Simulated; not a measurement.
## Zincblende alloy of InAs and AlAs (12 of 64 In sites exchanged), 128 atoms

PAW, plane waves. PBEsol relaxation of volume and atoms (shape held) at the single k point (½, ½, ½); single points on the relaxed atoms at the Γ point alone, onto which points of the small cell's zone fold. Arrangement: quasirandom. No spin–orbit coupling unless named.

Relaxed structure:

```
In Al As
1.0
     0.00000   12.01043   12.01043
    12.01043    0.00000   12.01043
    12.01043   12.01043    0.00000
In Al As
52 12 64
Cartesian
  12.0097 11.9676 23.9601
  12.0051 6.0680 18.0193
  6.0349 11.9891 18.0017
  6.0139 17.9937 11.9825
  5.9769 6.0027 5.9724
  6.0093 6.0657 12.0578
  5.9821 12.0107 6.0360
  5.9733 12.0108 12.0300
  12.0162 6.0389 6.0296
  11.9886 6.0247 12.0104
  12.0121 11.9874 6.0299
  12.0072 11.9788 11.9833
  12.0302 18.0750 11.9923
  18.0460 11.9726 11.9544
  3.0470 15.0195 12.0033
  3.0290 3.0039 5.9766
  9.0061 14.9626 18.0077
  9.0174 3.0019 12.0030
  21.0181 21.0405 23.9329
  9.0279 9.0097 6.0284
  9.0057 8.9988 12.0342
  20.9881 21.0179 18.0281
  20.9692 15.0684 18.0226
  8.9489 15.0238 12.0080
  15.0597 21.0089 18.0454
  15.0077 9.0081 11.9514
  15.0150 15.0094 12.0118
  15.0297 15.0254 18.0510
  3.0554 11.9842 14.9788
  3.0378 6.0115 3.0240
  2.9871 6.0854 9.0056
  14.9832 11.9628 20.9997
  8.9729 5.9752 2.9983
  9.0252 6.0317 9.0119
  21.0156 12.0170 15.0158
  8.9988 12.0149 9.0129
  8.9728 12.0126 15.0457
  20.9636 18.0499 20.9984
  15.0623 18.0385 21.0059
  15.0096 11.9520 9.0045
  14.9928 11.9861 15.0642
  15.0636 18.0710 15.0302
  11.9792 3.0266 15.0057
  6.0388 2.9838 9.0064
  17.9872 9.0091 15.0331
  5.9458 9.0103 8.9947
  11.9813 14.9497 20.9917
  12.0338 21.0213 14.9871
  12.0136 9.0049 15.0616
  12.0140 15.0180 9.0021
  12.0113 14.9916 15.0410
  18.0482 15.0639 15.0403
  11.9966 11.9511 18.0589
  18.0332 18.0394 18.0059
  14.9418 9.0277 18.0320
  2.9895 9.0095 11.9981
  21.0271 23.9530 20.9771
  20.9606 18.0417 15.0298
  12.0192 9.0489 20.9819
  5.9947 15.0029 15.0063
  17.9958 20.9637 15.0008
  17.9936 15.0233 20.9706
  11.9952 8.9945 8.9924
  18.0303 21.0052 20.9741
  1.4930 1.4870 1.4678
  1.4796 7.6729 7.5044
  7.5915 1.4000 7.5696
  7.5052 7.5189 1.4725
  7.4823 7.4979 7.4994
  7.5174 7.5256 13.6556
  7.4314 13.5799 7.5700
  7.4250 13.5751 13.5934
  13.4642 7.5798 7.5815
  13.5317 7.5101 13.5138
  13.5376 13.5039 7.4972
  13.5058 13.4816 13.5096
  13.4398 13.4188 19.4338
  13.6076 19.5956 13.4516
  19.5050 13.5107 13.5033
  19.3670 19.5234 19.4978
  4.5872 4.4528 1.5763
  4.4982 4.5151 7.5245
  4.4039 10.4262 7.4137
  4.4983 10.3308 13.4870
  10.4947 4.4985 7.4927
  10.4026 4.5997 13.5788
  10.4925 10.5054 1.4821
  10.5695 10.4464 7.5891
  10.5073 10.5191 13.5367
  10.5676 10.5538 19.5773
  10.5072 16.5472 7.5099
  10.5145 16.5202 13.4915
  16.6065 10.4516 7.5714
  16.4970 10.5080 13.4914
  16.5152 16.5201 13.5141
  16.6601 16.5412 19.4938
  4.5903 1.5503 4.4335
  4.3996 7.6056 4.5990
  4.4383 7.5909 10.6010
  4.5533 13.5611 10.3991
  10.4061 1.3915 10.4223
  10.5018 7.4982 4.4806
  10.5706 7.5899 10.4479
  10.4066 7.4417 16.4482
  10.4872 13.5197 4.5347
  10.4954 13.5224 10.5207
  10.5882 13.3974 16.6009
  10.5800 19.5939 10.3880
  16.6170 7.5895 10.4389
  16.5050 13.4921 10.4946
  16.5245 13.5304 16.5169
  16.6599 19.5246 16.5454
  1.4909 4.5221 4.5104
  1.5068 10.3541 10.4995
  7.4185 4.4009 4.4345
  7.5020 4.5423 10.5249
  7.5073 10.5156 4.5272
  7.4803 10.5000 10.5116
  7.4096 10.4077 16.4194
  7.4173 16.4343 10.4026
  13.5065 4.4896 10.4888
  13.5458 10.5064 4.5099
  13.4141 10.4148 10.4111
  13.4854 10.5059 16.6746
  13.5170 16.5321 10.4971
  13.5306 16.5476 16.5247
  19.5119 10.4800 10.3089
  19.5162 16.6875 16.5313
```

Task: What are the mean bond lengths by pair (pairs within 1.2 times the sum of covalent radii, less contacts 15 % beyond the pair's median; cation–cation pairs of compounds aside; long ionic contacts are cut short by that bound)?

Result: Al–As 2.487 ± 0.016 Å (standard deviation, 48 bonds); As–In 2.628 ± 0.015 Å (standard deviation, 208 bonds).

Task: What gap lies between the top filled and the lowest empty level in the single points?

Result: HSE06 0.86 eV (4.7 min on NVIDIA GB300).
